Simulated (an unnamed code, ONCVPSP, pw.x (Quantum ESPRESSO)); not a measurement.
## Equation-of-state test of one ONCV potential (fluorine (F))

* Element: fluorine (F)
* Generator: ONCVPSP 4.0.1.1 (patched build)
* Type: optimised norm-conserving Vanderbilt (ONCV)
* Functional: PBE
* Relativity: scalar-relativistic
* Frozen core: [He]
* Valence charge: 7
* Reference configuration: 2s2 2p5
* Partial waves: 2s: rc 0.60 bohr, ncon 3, nbas 7, qcut 11.8 1/bohr, local; 2p: rc 1.45 bohr, ncon 3, nbas 8, qcut 8.5 1/bohr, 3 projectors, debl 3.3 Ha; d scattering state at 0.08 Ha: rc 1.45 bohr, ncon 5, nbas 9, qcut 6.1 1/bohr, 3 projectors, debl 3.3 Ha
* Local potential: the s channel
* Core correction: Teter function, fcfact 3.25, rcfact 1.4

Crystal test: fcc F in pw.x 7.5, no spin, 16³ k-points, Fermi–Dirac smearing 0.01 Ry, cutoffs 165/660 Ry. The reference is all-electron LAPW (unnamed code) with the same functional, mesh and smearing; V0 and B0 come from Birch–Murnaghan fits to the pressures at five volumes. Errors are pseudo minus all-electron; Δ is the rms difference of the E(V) curves that follow from these fits, minima aligned, over ±6 % about the mean V0. Mesh and smearing are coarse, so the numbers serve the comparison and aren't converged zero-temperature values; the lattice is a test structure that the element need not adopt.

All-electron: a0 = 3.468 Å (V0 = 10.43 Å³/atom), B0 = 43.0 GPa.

Problem. How far does the potential miss the all-electron equation of state?

Solution. mean pressure error (GPa): -0.31; a0 (Å): 3.460; a0 error (%): -0.23; B0 error (%): +2.5; Δ (meV/atom): 0.7.

```json
{"V (Å³/atom)": "9.902", "P all-electron (GPa)": "2.59", "P pseudo (GPa)": "2.24"}
{"V (Å³/atom)": "10.162", "P all-electron (GPa)": "1.20", "P pseudo (GPa)": "0.88"}
{"V (Å³/atom)": "10.423", "P all-electron (GPa)": "0.02", "P pseudo (GPa)": "-0.29"}
{"V (Å³/atom)": "10.684", "P all-electron (GPa)": "-0.97", "P pseudo (GPa)": "-1.26"}
{"V (Å³/atom)": "10.944", "P all-electron (GPa)": "-1.80", "P pseudo (GPa)": "-2.08"}
```

Problem. At the middle volume, how do free energy and pressure move when the wave cutoff is lowered (ecutrho kept at four times it)?

Solution.

| cutoff (Ry) | shift of F (meV/atom) | shift of P (GPa) |
| --- | --- | --- |
| 74 | +900.6 | -39.53 |
| 99 | +172.0 | -12.89 |
| 132 | +8.7 | -1.34 |

Input at the middle volume:

```
&control
  calculation='scf', prefix='x', pseudo_dir='./', outdir='./tmp', tstress=.true., disk_io='none'
/
&system
  ibrav=0, nat=1, ntyp=1, ecutwfc=165, ecutrho=660, nbnd=11,
  occupations='smearing', smearing='fd', degauss=0.01
/
&electrons
  conv_thr=1e-09, mixing_beta=0.4, electron_maxstep=70
/
ATOMIC_SPECIES
F 1.0 F.UPF
CELL_PARAMETERS angstrom
  0.00000000 1.73375442 1.73375442
  1.73375442 0.00000000 1.73375442
  1.73375442 1.73375442 0.00000000
ATOMIC_POSITIONS crystal
F 0.0000 0.0000 0.0000
K_POINTS automatic
16 16 16 0 0 0
```

```bash
pw.x < F.scf.in > F.scf.out
```

Lines of the output:

```
Message from routine setup:
     using ibrav=0 with symmetry is DISCOURAGED, use correct ibrav instead
     lattice parameter (alat)  =       4.6334  a.u.
     unit-cell volume          =      70.3379 (a.u.)^3
     number of electrons       =         7.00
     number of Kohn-Sham states=           11
     kinetic-energy cutoff     =     165.0000  Ry
     charge density cutoff     =     660.0000  Ry
     scf convergence threshold =      1.0E-09
     Exchange-correlation= PBE
     number of k points=   145  Fermi-Dirac smearing, width (Ry)=  0.0100
     iteration #  1     ecut=   165.00 Ry     beta= 0.40
     c_bands:  1 eigenvalues not converged
     c_bands:  1 eigenvalues not converged
     c_bands:  1 eigenvalues not converged
     c_bands:  1 eigenvalues not converged
     c_bands:  1 eigenvalues not converged
     c_bands:  1 eigenvalues not converged
     c_bands:  1 eigenvalues not converged
     c_bands:  1 eigenvalues not converged
     [... 6 repeated lines left out ...]
     total energy              =     -47.98908998 Ry
     estimated scf accuracy    <       0.00003111 Ry
     iteration #  2     ecut=   165.00 Ry     beta= 0.40
     total energy              =     -47.98909650 Ry
     estimated scf accuracy    <       0.00000267 Ry
     iteration #  3     ecut=   165.00 Ry     beta= 0.40
     total energy              =     -47.98909828 Ry
     estimated scf accuracy    <       0.00000026 Ry
     iteration #  4     ecut=   165.00 Ry     beta= 0.40
     total energy              =     -47.98909852 Ry
     estimated scf accuracy    <          5.1E-09 Ry
     iteration #  5     ecut=   165.00 Ry     beta= 0.40
     the Fermi energy is    -1.2086 ev
!    total energy              =     -47.98909854 Ry
     estimated scf accuracy    <          4.9E-10 Ry
     smearing contrib. (-TS)   =      -0.01100815 Ry
     The total energy is F=E-TS. E is the sum of the following terms:
     one-electron contribution =     -15.49434080 Ry
     hartree contribution      =      11.53660474 Ry
     xc contribution           =      -9.73521559 Ry
     ewald contribution        =     -34.28513875 Ry
     convergence has been achieved in   5 iterations
          total   stress  (Ry/bohr**3)                   (kbar)     P=       -2.85
     Message from routine punch:
     Nothing written, as per user request (disk_io='none')
```

The run at the middle volume (145 k-points, 5 iterations) took about 2 min on one core of a shared host (Neoverse-N1, 64 threads, 124 GiB, load 61).
